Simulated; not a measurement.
The calculation used an electronic-structure code, DFT PBE, scalar-relativistic, plane waves, PAW. Cutoff 420 eV, Γ-centred meshes of about 0.25 Å⁻¹ or finer for metals and 0.3 Å⁻¹ for insulators (2π included), Gaussian smearing. No spin polarisation.

All energies are static (0 K, no zero-point motion).

Compare these two cells of KAl3Pb2, each relaxed at this level.

A.

```
K Al Pb
1.0
     3.57295   -5.49147    0.00000
     3.57295    5.49147    0.00000
     0.00000    0.00000    4.38141
K Al Pb
1 3 2
Direct
  0.50000 0.50000 0.00000
  0.13789 0.86211 0.00000
  0.86211 0.13789 0.00000
  0.00000 0.00000 0.50000
  0.00000 0.50000 0.50000
  0.50000 0.00000 0.50000
```

B.

```
K Al Pb
1.0
     4.81314    0.00000    0.00000
    -2.40657    4.16830    0.00000
     0.00000    0.00000    8.71409
K Al Pb
1 3 2
Direct
  0.00000 0.00000 0.00000
  0.33333 0.66667 0.59928
  0.66667 0.33333 0.40072
  0.00000 0.00000 0.50000
  0.33333 0.66667 0.27229
  0.66667 0.33333 0.72771
```

Question: Which would you expect to be lower, and how large is the difference?

Answer: B is lower, by 40 meV/atom. A has space group Cmmm (No. 65), 28.7 Å³/atom and no gap on its mesh; B has space group P-3m1 (No. 164), 29.1 Å³/atom and no gap. Counting all near atoms (those within 1.25 times the shortest distance at each site; a plus sign parts nearer from farther groups; a slash parts the counts of unlike sites), A has K 20, Al 2+5/4+4, Pb 8 and B has K 6+8, Al 10/6+6, Pb 4+3. Even the lower one lies +0.07 eV/atom against the reference forms of the elements (uncorrected), so neither is stable at this level. In A, K has 10 Al at 3.88–4.19 Å, 8 Pb at 3.94 Å and 2 K at 4.38 Å; around Al on a site of symmetry m2m lie 2 Al at 2.66 Å, 1 Al at 3.03 Å, 4 Pb at 3.08 Å and 3 K at 3.88–3.98 Å; around Pb lie 4 Al at 3.08 Å, 2 Al at 3.28 Å, 2 Pb at 3.57 Å and 4 K at 3.94 Å; 1 more site not described. In B, K has 6 Pb at 3.65 Å; Al on a site of symmetry 3m is surrounded by 4 Pb at 2.85–3.00 Å, 3 Al at 2.91 Å and 3 Al at 3.27 Å; Pb is surrounded by 4 Al at 2.85–3.00 Å, 3 Al at 3.41 Å and 3 K at 3.65 Å; 1 more site not described. Both come from trial cells of a structure search.

These runs have no spin–orbit coupling, which can matter for Pb. Cells relaxed within their symmetry can be saddle points.

Wall time of the runs, where recorded: PBE cell relaxation (2 runs, 6 atoms), 49 s to 2.1 min each on one thread; PBE phonon run, 2.9 min on 3 threads. They ran on Arm Neoverse V1. Launch command of the longest: `dft run input.yaml --threads 3 --pin off --max-ram 7680MiB --backend cpu --events-out ev --progress --plain --runs-dir out`. This isn't a like-for-like benchmark. The hosts were shared with other jobs. The program was a development build.
